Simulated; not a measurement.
Level of theory: DFT PBE, scalar-relativistic, plane waves, PAW. All cells share a 420 eV cutoff and Γ-centred k meshes spaced at most about 0.3 Å⁻¹ (about 0.25 or finer for metals, 2π included). No spin polarisation.

These are static total energies at zero pressure.

Compare these two cells of Na2Yb3P, each relaxed at this level.

A.

Space group P4/mmm (No. 123). a = 3.601 Å, b = 3.601 Å, c = 14.464 Å, α = 90.00°, β = 90.00°, γ = 90.00°
```json
{"atom": "Na", "site": "2h", "symmetry": "4mm", "x": "0.5000", "y": "0.5000", "z": "0.3046"}
{"atom": "Yb", "site": "2g", "symmetry": "4mm", "x": "0.0000", "y": "0.0000", "z": "0.8962"}
{"atom": "Yb", "site": "1b", "symmetry": "4/mmm", "x": "0.0000", "y": "0.0000", "z": "0.5000"}
{"atom": "P", "site": "1c", "symmetry": "4/mmm", "x": "0.5000", "y": "0.5000", "z": "0.0000"}
```

B.

Space group P-6m2 (No. 187). a = 4.479 Å, b = 4.479 Å, c = 13.661 Å, α = 90.00°, β = 90.00°, γ = 120.00°
| atom | site | symmetry | x | y | z |
| --- | --- | --- | --- | --- | --- |
| Na | 2g | 3m. | 0.0000 | 0.0000 | 0.8689 |
| Yb | 1f | -6m2 | 0.6667 | 0.3333 | 0.5000 |
| Yb | 2h | 3m. | 0.3333 | 0.6667 | 0.3387 |
| P | 1b | -6m2 | 0.0000 | 0.0000 | 0.5000 |

**Question.** Which is lower in energy, and by how much?

**Answer.** A is lower, by 167 meV/atom. A has space group P4/mmm (No. 123), 31.3 Å³/atom and no gap on its mesh; B has space group P-6m2 (No. 187), 39.5 Å³/atom and no gap. Counting Na or Yb atoms around P (for each partner element, those within 1.25 times its shortest distance or 1.15 times the sum of covalent radii, where it is the nearest in units of that sum or under 1.3), A has P 8 and B has P 3. The denser one is the lower, and pressure would at first widen the difference. In A, Na has 4 Na at 3.60 Å, 8 Yb at 3.80–3.86 Å and 1 P at 4.41 Å; Yb on a site of symmetry 4mm has 4 P at 2.96 Å, 1 Yb at 3.00 Å, 4 Yb at 3.60 Å and 4 Na at 3.86 Å; P has 8 Yb at 2.96 Å, 4 P at 3.60 Å and 2 Na at 4.41 Å; 1 more site not described. In B, Na is surrounded by 1 Na at 3.58 Å and 3 Yb at 3.84 Å; around Yb on a site of symmetry -6m2 lie 3 P at 2.59 Å and 6 Yb at 3.40 Å; around P lie 3 Yb at 2.59 Å and 6 Yb at 3.40 Å; 1 more site not described. Both come from invented guesses.

The 4f shell of Yb is treated without a Hubbard U. Cells relaxed within their symmetry can be saddle points.
